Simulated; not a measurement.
All numbers below come from DFT PBE, scalar-relativistic, plane waves, PAW. Cutoff 420 eV, Γ-centred meshes of about 0.25 Å⁻¹ or finer for metals and 0.3 Å⁻¹ for insulators (2π included), Gaussian smearing. No spin polarisation.

Relaxed structures of Hg2H3F, with energies over the first row. Coordination counts H or Hg atoms around F (for each partner element, those within 1.25 times its shortest distance or 1.15 times the sum of covalent radii, where it is the nearest in units of that sum or under 1.3).

```json
{"#": "1", "form": "P4mm", "sites": "Hg 1a, 1b; H 1a, 1a, 1b; F 1b", "V (Å³/atom)": "22.8", "coordination": "F 1", "ΔE (meV/atom)": "0"}
{"#": "2", "form": "Amm2", "sites": "Hg 2a, 2b; H 2a, 4e; F 2a", "V (Å³/atom)": "19.7", "coordination": "F 1", "ΔE (meV/atom)": "239"}
```

A further structure, relaxed alike:

```xyz
6
Lattice="4.1955 0.0000 0.0000 0.0000 4.1955 0.0000 0.0000 0.0000 7.6264" Properties=species:S:1:pos:R:3 pbc="T T T"
Hg    0.0000    0.0000    0.0775
Hg    2.0977    2.0977    1.7769
H     2.0977    2.0977    5.0361
H     2.0977    2.0977    5.7885
H     0.0000    0.0000    5.0912
F     0.0000    0.0000    4.1482
```

Question: Place it among the others.

Answer: It is the lowest, 29 meV/atom below row 1, with space group P4mm (No. 99) and 22.4 Å³/atom. Counting H or Hg atoms around F, this cell and row 1 both have F 1. This cell and row 1 both hold H–H pairs as short as in free H₂ molecules. Hg on its first site is surrounded by 1 H at 2.61 Å and 4 Hg at 3.42 Å; around Hg on its second site lie 1 H at 3.26 Å, 4 Hg at 3.42 Å and 1 H at 3.61 Å; H on its first site has 1 H at 0.75 Å, 4 H at 2.97 Å, 4 F at 3.10 Å and 1 Hg at 3.26 Å; F has 1 H at 0.94 Å; 2 more sites not described.

The k mesh leaves some 4 meV/atom of noise in the energy of each metallic cell. No dispersion correction is applied, so the spacing and binding between layers, chains or molecules are poorly described (P4mm at 22.4 Å³/atom, P4mm at 22.8 Å³/atom, Amm2), and this can change margins and order among such cells. These runs have no spin–orbit coupling, which can matter for Hg. With hydrogen, zero-point motion can shift such differences by 10 meV/atom or more. With atoms moved at random, the further cell came back, yet its phonons dip to 11i cm⁻¹, so its stability is open. Other cells relaxed within their symmetry can be saddle points. Some candidate types were left out of the draw beforehand, so a known form may be missing.

Wall time of the runs, where recorded: PBE cell relaxation (3 runs, 6 atoms), 17 s to 2.9 min each on one thread; PBE phonon run, 4.9 min on 3 threads. They ran on Intel Xeon Platinum 8488C (Sapphire Rapids). Launch command of the longest: `dft run input.yaml --threads 3 --pin off --max-ram 7680MiB --backend cpu --events-out ev --progress --plain --runs-dir out`. This isn't a like-for-like benchmark. The hosts were shared, so the times are rough. The program was a development build.
